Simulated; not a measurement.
# CdO and its competing phases

Level of theory: DFT PBE, scalar-relativistic, plane waves, PAW. All cells share a 420 eV cutoff and Γ-centred k meshes spaced at most about 0.3 Å⁻¹ (about 0.25 or finer for metals, 2π included). No spin polarisation.

Formation energies are uncorrected and refer to the elements' standard structures at the same level (O₂ as a molecule).

All energies are static (0 K, no zero-point motion).

The competitors are the elements and 2 reference phases of this chemical system (from databases or known types: CdO, CdO2), relaxed at the same level; other known phases may be missing.

The candidate was reached from: 4-connected net, two elements alternating.

```
Cd O
1.0
     4.52922    0.00000    0.00000
     0.00000    4.52922    0.00000
     0.00000    0.00000    4.52922
Cd O
3 3
Direct
  0.00000 0.50000 0.00000
  0.00000 0.00000 0.50000
  0.50000 0.00000 0.00000
  0.50000 0.00000 0.50000
  0.50000 0.50000 0.00000
  0.00000 0.50000 0.50000
```

Q: Is it stable, and against what?

A: Not the lowest form: another structure of the same formula lies lower. Its formation energy is -0.403 eV/atom. The lowest competing phase at this composition is this:

```tsv
phase	space group	source	share of atoms	ΔE_f (eV/atom)
CdO	Fm-3m (No. 225)	textbook type	1.0000	-1.010
```

The candidate lies 0.61 eV/atom above this phase. The candidate matches no cell in the subsets of the Crystallography Open Database and the Materials Project at hand. A phase this far over the hull is unlikely to be made.
